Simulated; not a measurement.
**Mg2Ge (element-swapped structure): how the settings move a relaxation**

Aim: see which settings change the result for Mg2Ge (element-swapped structure), by how much, and at what cost.

Program: an electronic-structure code. Level of theory: reference: DFT PBE, plane waves, PAW, scalar-relativistic, no spin polarisation. These are calculated values, not measurements.

## (1) The starting structure

The structure is cubic, space group Fm-3m (No. 225). Conventional cell: a = 6.556 Å, b = 6.556 Å, c = 6.556 Å, α = 90.00°, β = 90.00°, γ = 90.00°. Around Mg (site symmetry -43m) lie 4 Ge at 2.84 Å. Ge (site symmetry m-3m) has 8 Mg at 2.84 Å as nearest neighbours.

Structure file:

```
CELL_PARAMETERS angstrom
0.00000 3.27799 3.27799
3.27799 0.00000 3.27799
3.27799 3.27799 0.00000
ATOMIC_POSITIONS crystal
Mg 0.25000 0.25000 0.25000
Mg 0.75000 0.75000 0.75000
Ge 0.00000 0.00000 0.00000
```

## (2) Reference

Contents of input.yaml:

```yaml
crystal:
  lattice:
    - [0.0, 3.27799, 3.27799]
    - [3.27799, 0.0, 3.27799]
    - [3.27799, 3.27799, 0.0]
  atoms:
    - { symbol: Mg, position: [0.25, 0.25, 0.25] }
    - { symbol: Mg, position: [0.75, 0.75, 0.75] }
    - { symbol: Ge, position: [0.0, 0.0, 0.0] }
  symmetry: { tolerance: 0.0003 }
kpoints:
  mp_grid: { grid: [5, 5, 5], shift: [0, 0, 0] }
magnetization:
  spin_polarized: false
scf:
  occupations: { method: cold, width: 0.0105 }
hamiltonian:
  pseudopotentials: { kind: paw }
  xc: pbe
basis:
  ecutwfc: 420
output:
  forces: true
  stress: true
  eigenvalues: true
relax:
  max_steps: 40
  cell: {}
```

Run with:

```console
$ dft run input.yaml --threads 1 --pin off --max-ram 2560MiB --backend cpu --events-out ev --progress --plain --runs-dir out
```

Output, shortened:

```text
Warning: RAYON_NUM_THREADS=1 ignored (pool sized by the plan → 1); use --threads N
[...]
Pseudopotentials: kind: paw
Pseudopotential: Mg, paw, valence charge 10, recommended cutoff 420 eV (normal), Mg.paw
Pseudopotential: Ge, paw, valence charge 14, recommended cutoff 420 eV (normal), Ge.paw
Functional definition: PBE
[...]
Crystal: 3 atoms, lattice volume = 70.445 Å³
Basis set: ecut = 420 eV, 1411 PW (Γ), exchange–correlation on 64×64×64 points (8 copies of the dense FFT grid, shifted against one another)
Bands: 21, of which v1, the nominal top of the filled ones, is band 17 counted from 1 (16 counted from 0)
Symmetry: 48 space group operations
Space group: Fm-3m (ITA 225), of the structure as read, at distance tolerance 1.2e-3 Å
k-points: 10 of 125
[...]
SCF iter   1: F=—  HF=-8143.313319 eV  |F-HF|=—  |Δ(HF+E_count)|=         —  Δρ=2.76e-3  dr2=1.54e-2  ethr=1.77e-3  ⟨swp⟩=6.2  Hψ=927  notcnv=0
[...]
relax step   1: F+E_penalty+E_count = -8143.30876428 eV  Δ(F+E_penalty+E_count) = +0.000e0 eV  max|allowed force component| = 1.812e-17 eV/Å  Δτ_max = 0.0000 Å  P = -2.855 GPa  Ω = 70.445 Å³  (6 SCF iters, dr2 threshold 1.00e-7 eV, accepted)
[...]
relax step   3: F+E_penalty+E_count = -8143.35049896 eV  Δ(F+E_penalty+E_count) = -3.609e-4 eV  max|allowed force component| = 8.943e-17 eV/Å  Δτ_max = 0.0000 Å  P = -0.033 GPa  Ω = 66.084 Å³  energy of the carried Pulay correction = +2.500e-4 eV  (4 SCF iters, dr2 threshold 2.46e-7 eV, accepted)
[...]
Free energy (F): -8143.350220 eV
[...]
E sigma→0 (E₀):  -8143.350220 eV
Fermi energy:    6.986491 eV
Step filling:    the computed levels leave a gap of 0.4087 eV = 38.9 smearing widths at the electron count; against every level under it full and every level over it empty, smearing changes F+E_penalty+E_count by +5.24e-170 meV and its σ→0 estimate by -4.36e-166 meV
[...]
--- Forces (eV/Å), atoms counted from 1 ---
  atom   1  Mg     0.00000000     0.00000000     0.00000000
  atom   2  Mg    -0.00000000    -0.00000000    -0.00000000
  atom   3  Ge     0.00000000    -0.00000000    -0.00000000
[...]
--- Stress (GPa, compression-positive) ---
       -0.030899       0.000000      -0.000000
       -0.000000      -0.030899      -0.000000
        0.000000      -0.000000      -0.030899
  P = ⅓ Tr σ = -0.0309 GPa (-0.309 kbar)
--- Band table (eV; the first three rows and the last of 10) ---
[... band rows left out ...]
[...]
--- Relaxed structure (3 steps of the walk, 3 accepted, 1 SCFs on fresh bases) ---
  F+E_penalty+E_count = -8143.35022040 eV   max|allowed force component| = 5.937e-17 eV/Å   (the final SCF, on the basis selected at the relaxed cell)
  cell:  # Å, volume = 66.0836 Å³
    - [1.4139657391285263e-33, 3.208888723322634, 3.208888723322634]
    - [3.208888723322634, 1.8215955017601737e-33, 3.208888723322634]
    - [3.208888723322634, 3.208888723322634, 7.133520846053826e-34]
  atoms:
    - { symbol: Mg, position: [0.25, 0.25, 0.25] }
    - { symbol: Mg, position: [0.7500000000000001, 0.7500000000000001, 0.7500000000000001] }
    - { symbol: Ge, position: [-1.0047236111266944e-35, 5.2291528857269135e-34, -1.8671538783425563e-34] }
```

Run time: 3.8 s. Hardware: 1 thread of Arm Neoverse V2, shared host; peak memory 0.31 GiB.

## (3) Changed: starting moments, spin_polarized true, occupations.method fermi_dirac, occupations.width 0.15, eigensolver.kind davidson, basis.precision f64

Contents of input.yaml:

```yaml
crystal:
  lattice:
    - [0.0, 3.27799, 3.27799]
    - [3.27799, 0.0, 3.27799]
    - [3.27799, 3.27799, 0.0]
  atoms:
    - { symbol: Mg, position: [0.25, 0.25, 0.25], spin: 0.2 }
    - { symbol: Mg, position: [0.75, 0.75, 0.75], spin: 0.2 }
    - { symbol: Ge, position: [0.0, 0.0, 0.0], spin: 0.2 }
  symmetry: { tolerance: 0.0003 }
kpoints:
  mp_grid: { grid: [5, 5, 5], shift: [0, 0, 0] }
magnetization:
  spin_polarized: true
scf:
  occupations: { method: fermi_dirac, width: 0.15 }
  eigensolver: { kind: davidson }
hamiltonian:
  pseudopotentials: { kind: paw }
  xc: pbe
basis:
  ecutwfc: 420
  precision: f64
output:
  forces: true
  stress: true
  eigenvalues: true
relax:
  max_steps: 40
  cell: {}
```

Run with:

```console
$ dft run input.yaml --threads 1 --pin off --max-ram 2560MiB --backend cpu --events-out ev --progress --plain --runs-dir out
```

Output, shortened:

```text
Warning: RAYON_NUM_THREADS=1 ignored (pool sized by the plan → 1); use --threads N
[...]
[... 4 set-up lines as earlier in the session ...]
[...]
Crystal: 3 atoms, lattice volume = 70.445 Å³
Basis set: ecut = 420 eV, 1411 PW (Γ), exchange–correlation on 64×64×64 points (8 copies of the dense FFT grid, shifted against one another)
Bands: 22, of which v1, the nominal top of the filled ones, is band 17 counted from 1 (16 counted from 0)
[... 2 set-up lines as earlier in the session ...]
Magnetic group: BNS 225.116 (UNI 1618), of the structure as read, at distance tolerance 1.2e-3 Å
k-points: 10 of 125
[...]
Starting moments: Σ|m| = 0.6 μB on 3 of 3 sites
[...]
WARN: the starting moments were not kept: the SCF closed with an absolute magnetisation of 8.3e-6 μB, where they sum to 0.6 μB in size (3 sites). That is at most 0.1 of that sum. Measured as dr2_m measures the in/out step, that magnetisation stands 3.4e-12 eV from none, at or under the [...]
--- Forces (eV/Å), atoms counted from 1 ---
  atom   1  Mg     0.00000000     0.00000000     0.00000000
  atom   2  Mg    -0.00000000    -0.00000000    -0.00000000
  atom   3  Ge    -0.00000000     0.00000000    -0.00000000
[...]
--- Stress (GPa, compression-positive) ---
       -0.024176      -0.000000      -0.000000
       -0.000000      -0.024176      -0.000000
        0.000000      -0.000000      -0.024176
  P = ⅓ Tr σ = -0.0242 GPa (-0.242 kbar)
--- Band table (eV; the first three rows and the last of 20) ---
[... band rows left out ...]
[...]
--- Relaxed structure (3 steps of the walk, 3 accepted, 1 SCFs on fresh bases) ---
  F+E_penalty+E_count = -8143.35954017 eV   max|allowed force component| = 9.252e-17 eV/Å   (the final SCF, on the basis selected at the relaxed cell)
  cell:  # Å, volume = 66.1049 Å³
    - [1.6559959106910668e-34, 3.2092321033606876, 3.2092321033606876]
    - [3.2092321033606876, -2.547686016447796e-34, 3.2092321033606876]
    - [3.2092321033606876, 3.2092321033606876, 5.222756333717979e-34]
  atoms:
    - { symbol: Mg, position: [0.24999999999999997, 0.24999999999999997, 0.24999999999999997] }
    - { symbol: Mg, position: [0.75, 0.75, 0.75] }
    - { symbol: Ge, position: [-1.2505493880622638e-34, -8.160191765496005e-37, 1.5585966272097382e-34] }
```

It took 9.9 s on 1 thread of Arm Neoverse V2, shared host; peak memory 0.31 GiB.

Changing the spin polarisation, smearing, solver and arithmetic precision moves the energy by +1.9 meV/atom (σ→0 values). Cost: 31 SCF cycles against 20, 9.9 s against 3.8 s.

## (4) Changed: preconditioner local_kerker, n_extra_bands 2, xc r2scan

Edit input.yaml of step 2 so:

```diff
@@ -16,5 +16,7 @@
   occupations: { method: cold, width: 0.0105 }
+  mixing: { preconditioner: local_kerker }
+  n_extra_bands: 2
 hamiltonian:
   pseudopotentials: { kind: paw }
-  xc: pbe
+  xc: r2scan
 basis:
```

Run with:

```console
$ dft run input.yaml --threads 1 --pin off --max-ram 2560MiB --backend cpu --events-out ev --progress --plain --runs-dir out
```

Output, shortened:

```text
Warning: basis.ecutwfc = 420 eV is below the records' recommended 500 eV, and the density's cutoff is lower with it unless basis.ecutrho_ratio is high enough to keep the records' density cutoff: compare with a run at a higher cutoff
Warning: RAYON_NUM_THREADS=1 ignored (pool sized by the plan → 1); use --threads N
scf.n_extra_bands = 2 over 17 filled bands (N_el = 34.0): the run solves 19 bands
[...]
[... 1 set-up line as earlier in the session ...]
Pseudopotential: Mg, paw, valence charge 10, recommended cutoff 500 eV (meta_gga), Mg.paw
Pseudopotential: Ge, paw, valence charge 14, recommended cutoff 500 eV (meta_gga), Ge.paw
Functional definition: r2SCAN
[...]
Crystal: 3 atoms, lattice volume = 70.445 Å³
Basis set: ecut = 420 eV, 1411 PW (Γ), exchange–correlation on 128×128×128 points (64 copies of the dense FFT grid, shifted against one another)
Bands: 19, of which v1, the nominal top of the filled ones, is band 17 counted from 1 (16 counted from 0)
[... 1 set-up line as earlier in the session ...]
[...]
        0.004399       0.000000       0.000000
        0.000000       0.004399      -0.000000
        0.000000      -0.000000       0.004399
  P = ⅓ Tr σ = 0.0044 GPa (0.044 kbar)
--- Band table (eV; the first three rows and the last of 10) ---
  k-point 0: bands = ["-72.1497", "-72.1467", "-37.2557", "-37.2557", "-37.2557", "-37.2409", "-37.2409", "-37.2409", "-17.1800", "-17.1800", "-17.1800", "-17.1598", "-17.1598", "-3.3005", "6.8731", "6.8731", "6.8731", "8.5469", "10.0510"]
[...]
--- Relaxed structure (4 steps of the walk, 4 accepted, 1 SCFs on fresh bases) ---
  F+E_penalty+E_count = -8156.72161803 eV   max|allowed force component| = 1.110e-16 eV/Å   (the final SCF, on the basis selected at the relaxed cell)
  cell:  # Å, volume = 64.4500 Å³
    - [6.878752244409047e-34, 3.18222561236433, 3.18222561236433]
    - [3.18222561236433, 6.623983642764268e-34, 3.18222561236433]
    - [3.18222561236433, 3.18222561236433, 3.3119918213821335e-34]
  atoms:
    - { symbol: Mg, position: [0.24999999999999997, 0.24999999999999997, 0.24999999999999997] }
    - { symbol: Mg, position: [0.7499999999999999, 0.7499999999999999, 0.7499999999999999] }
    - { symbol: Ge, position: [-3.2589765863449693e-34, 4.048475139656708e-34, 6.486332429598643e-34] }
```

Run time: 9.8 s. Hardware: 1 thread of Arm Neoverse V2, shared host; peak memory 0.43 GiB.

Total energies don't compare across a change of functional; the gap on the mesh goes from 0.41 to 0.70 eV and the final volume goes from 66.08 to 64.45 Å³. The cutoff is under what these potentials recommend, as the log warns, so basis error is mixed in. Cost: 28 SCF cycles against 20, 9.8 s against 3.8 s.

## (5) Changed: symmetry.detect false, preconditioner resta, tolerance left out

Edit input.yaml of step 2 so:

```diff
@@ -9,3 +9,3 @@
     - { symbol: Ge, position: [0.0, 0.0, 0.0] }
-  symmetry: { tolerance: 0.0003 }
+  symmetry: { detect: false }
 kpoints:
@@ -16,2 +16,3 @@
   occupations: { method: cold, width: 0.0105 }
+  mixing: { preconditioner: resta }
 hamiltonian:
@@ -25,2 +26,6 @@
   eigenvalues: true
+  write_density: true
+  write_potential: true
+  elf: true
+  volumetric_format: npy
 relax:
```

Run with:

```console
$ dft run input.yaml --threads 1 --pin off --max-ram 2560MiB --backend cpu --events-out ev --progress --plain --runs-dir out
```

Output, shortened:

```text
Warning: RAYON_NUM_THREADS=1 ignored (pool sized by the plan → 1); use --threads N
the start keeps a symmetry that the run doesn't impose, so 3 atoms are moved at random by 1.00e-2 Å, to let the relaxation leave a saddle point. relax.escape_saddle: false keeps them in place
[...]
[... 4 set-up lines as earlier in the session ...]
[...]
Crystal: 3 atoms, lattice volume = 70.445 Å³
Basis set: ecut = 420 eV, 1411 PW (Γ), exchange–correlation on 64×64×64 points (8 copies of the dense FFT grid, shifted against one another)
Bands: 21, of which v1, the nominal top of the filled ones, is band 17 counted from 1 (16 counted from 0)
Symmetry: 1 space group operations
k-points: 63 of 125 (time reversal used)
[...]
SCF iter   1: F=—  HF=-8143.312542 eV  |F-HF|=—  |Δ(HF+E_count)|=         —  Δρ=2.76e-3  dr2=1.53e-2  ethr=1.77e-3  ⟨swp⟩=6.2  Hψ=5940  notcnv=0
[...]
WARN: the relaxation ended near the 48 symmetry operations of its rattled start. A stable structure does so, and so can a saddle point along a move or strain that wasn't checked. `relax.random_displacement` or `relax.escape_saddle: true` tries the moves, and a distorted `crystal.lattice` a strain
[...]
  atom   1  Mg    -0.00015085     0.00095542     0.00032089
  atom   2  Mg    -0.00014238    -0.00050076    -0.00019436
  atom   3  Ge     0.00029323    -0.00045468    -0.00012654
[...]
--- Stress (GPa, compression-positive) ---
        0.003471      -0.000352      -0.000928
       -0.000352       0.008900       0.000103
       -0.000928       0.000103       0.004090
  P = ⅓ Tr σ = 0.0055 GPa (0.055 kbar)
--- Band table (eV; the first three rows and the last of 63) ---
[... band rows left out ...]
[...]
--- Relaxed structure (4 steps of the walk, 4 accepted, 1 SCFs on fresh bases) ---
  F+E_penalty+E_count = -8143.35021801 eV   max|allowed force component| = 9.554e-4 eV/Å   (the final SCF, on the basis selected at the relaxed cell)
  cell:  # Å, volume = 66.0363 Å³
    - [9.143963637274183e-5, 3.2079912473572976, 3.2081693581290214]
    - [3.208263330123402, 2.0361141211809953e-5, 3.2082404366241826]
    - [3.208221037800593, 3.2080200335296496, 6.265346402092673e-5]
  atoms:
    - { symbol: Mg, position: [0.2507096514465132, 0.24986292407921662, 0.24998597940031847] }
    - { symbol: Mg, position: [0.7507693114425139, 0.7498342985830021, 0.7500137637108311] }
    - { symbol: Ge, position: [0.0007691254595301664, -0.00017244985497577754, 1.0510213694991748e-6] }
```

Wall time 48 s (1 thread of Arm Neoverse V2, shared host); peak memory 0.41 GiB.

With the changed use of symmetry and mixing the energy agrees within 0.5 meV/atom.

## (6) Variant: lower_state_search off

Edit input.yaml of step 2 so:

```diff
@@ -16,2 +16,3 @@
   occupations: { method: cold, width: 0.0105 }
+  lower_state_search: "off"
 hamiltonian:
```

Run with:

```console
$ dft run input.yaml --threads 1 --pin off --max-ram 2560MiB --backend cpu --events-out ev --progress --plain --runs-dir out
```

Output, shortened:

```text
Warning: RAYON_NUM_THREADS=1 ignored (pool sized by the plan → 1); use --threads N
[...]
[... 4 set-up lines as earlier in the session ...]
[...]
Crystal: 3 atoms, lattice volume = 70.445 Å³
Basis set: ecut = 420 eV, 1411 PW (Γ), exchange–correlation on 64×64×64 points (8 copies of the dense FFT grid, shifted against one another)
Bands: 21, of which v1, the nominal top of the filled ones, is band 17 counted from 1 (16 counted from 0)
[... 2 set-up lines as earlier in the session ...]
k-points: 10 of 125
[...]
SCF iter   1: F=—  HF=-8143.313319 eV  |F-HF|=—  |Δ(HF+E_count)|=         —  Δρ=2.76e-3  dr2=1.54e-2  ethr=1.77e-3  ⟨swp⟩=6.2  Hψ=927  notcnv=0
[...]
  atom   3  Ge     0.00000000    -0.00000000    -0.00000000
[...]
--- Stress (GPa, compression-positive) ---
       -0.030899       0.000000      -0.000000
       -0.000000      -0.030899      -0.000000
        0.000000      -0.000000      -0.030899
  P = ⅓ Tr σ = -0.0309 GPa (-0.309 kbar)
--- Band table (eV; the first three rows and the last of 10) ---
[... band rows left out ...]
[...]
--- Relaxed structure (3 steps of the walk, 3 accepted, 1 SCFs on fresh bases) ---
  F+E_penalty+E_count = -8143.35022040 eV   max|allowed force component| = 5.937e-17 eV/Å   (the final SCF, on the basis selected at the relaxed cell)
  cell:  # Å, volume = 66.0836 Å³
    - [1.4139657391285263e-33, 3.208888723322634, 3.208888723322634]
    - [3.208888723322634, 1.8215955017601737e-33, 3.208888723322634]
    - [3.208888723322634, 3.208888723322634, 7.133520846053826e-34]
  atoms:
    - { symbol: Mg, position: [0.25, 0.25, 0.25] }
    - { symbol: Mg, position: [0.7500000000000001, 0.7500000000000001, 0.7500000000000001] }
    - { symbol: Ge, position: [-1.0047236111266944e-35, 5.2291528857269135e-34, -1.8671538783425563e-34] }
```

Wall time 3.8 s (1 thread of Arm Neoverse V2, shared host); peak memory 0.31 GiB.

The changed input (search for lower states) leaves the energy the same to the digits printed.

## (7) Side by side

```csv
run,ending,energy change,pressure (GPa),gap (eV),force (eV/Å),cycles,time
reference,converged,0,0.0,0.41,0.00,20,3.8 s
"1: starting moments, spin_polarized true, occupations.method fermi_dirac, occupations.width 0.15, eigensolver.kind davidson, basis.precision f64",converged,+1.9 meV/atom (σ→0),0.0,0.42,0.00,31,9.9 s
"2: preconditioner local_kerker, n_extra_bands 2, xc r2scan",converged,not comparable,0.0,0.70,0.00,28,9.8 s
"3: symmetry.detect false, preconditioner resta, tolerance left out",converged,0.0 meV/atom,0.0,0.41,0.00,28,48 s
4: lower_state_search off,converged,0.0 meV/atom,0.0,0.41,0.00,20,3.8 s
```

Times don't compare one to one where runs were asked for different outputs or read a saved state (see the inputs); cycles may leave out searches for a lower state.

**Reading.** Run 2 ran under the cutoff that the potentials recommend, as the log warns, so basis error is mixed into its values.

These are semilocal Kohn-Sham gaps, which aren't the measured quantity. Such gaps usually fall short of the measured ones.
